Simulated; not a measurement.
**What strain does to AlGaP2 (ordering on zincblende)**

AlGaP2, ordered on the zincblende lattice (R3m) with 4 atoms a cell, relaxed with r2SCAN in a PAW code. Space group R3m (No. 160), trigonal; a = 3.865 Å, c = 18.934 Å in the conventional setting, 20.41 Å³ an atom. Al is surrounded by 4 P at 2.37 Å; Ga is surrounded by 4 P at 2.37 Å; P is surrounded by 3 Al at 2.37 Å and 1 Ga at 2.37 Å; P is surrounded by 3 Ga at 2.37 Å and 1 Al at 2.37 Å.

The axes x, y and z are those of this cell:
```yaml
crystal:
  lattice:
    - [1.93255, 1.11576, 6.31133]
    - [-1.93255, 1.11576, 6.31133]
    - [0.00000, -2.23151, 6.31133]
  atoms:
    - { symbol: Al, position: [0.00019, 0.00019, 0.00019] }
    - { symbol: Ga, position: [0.49989, 0.49989, 0.49989] }
    - { symbol: P, position: [0.37490, 0.37490, 0.37490] }
    - { symbol: P, position: [0.87502, 0.87502, 0.87502] }
```

Unstrained: r2SCAN gives an indirect gap of 1.880 eV, from Γ to k = (0.065, -0.469, -0.469); the least direct gap is 2.293 eV at Γ. HSE06 gives an indirect gap of 2.256 eV, from Γ to F; the least direct gap is 2.744 eV at Γ. Meshes: r2SCAN 8×8×8, HSE06 6×6×6. Strains are changes of length per length. After each strain the atoms were relaxed again with r2SCAN within the symmetry that the strain leaves, so tilts or polar shifts that break it weren't tested; points keep the names that they have in the unstrained zone. No spin polarisation and no zero-point or thermal motion; the cell was built from a prototype and may be hypothetical.

Changes of the least gap in eV (an overlap counts as a negative gap):
```csv
strain,volume change (%),space group,r2SCAN,HSE06,"energy rise, r2SCAN (meV/atom)"
uniaxial +2.26 % along z,+2.3,R3m,–,-0.082,–
```

Uniaxial +2.26 % along z, other directions held. HSE06: the gap goes from 2.256 to 2.174 eV (-0.082 eV); with HSE06 the top three valence levels at Γ, grouped 2+1 from the top over 23 meV, become 2+1 over 194 meV.

Where an edge lies off the special points, it is a point of the mesh or the k point where a search put PBE's edge or least direct gap, reused for the other functionals, whose own edges may lie a little apart.

Coordinates of k points refer to the reciprocal vectors of the primitive cell of the runs.

The splittings at Γ are without spin-orbit coupling, which regroups them where it is of like size or larger.

Wall-clock times with 4 atoms in the input: PBE band structure, 17 s on 2 threads; r2SCAN single point, 31 s on 2 threads; PBE relaxation, 78 s on 2 threads; r2SCAN relaxation, 78 s on 2 threads; HSE06 single point (2 runs), 2.6 to 8.6 min each on 2 to 4 threads. They ran on Arm Neoverse N1 (where recorded). Launch command of the longest: `dft run input.yaml --threads 2 --pin off --max-ram 2211MiB --backend cpu --events-out ev --progress --plain --runs-dir out`. This isn't a like-for-like benchmark. Some hosts were shared, so the times are rough. The program was a development build.
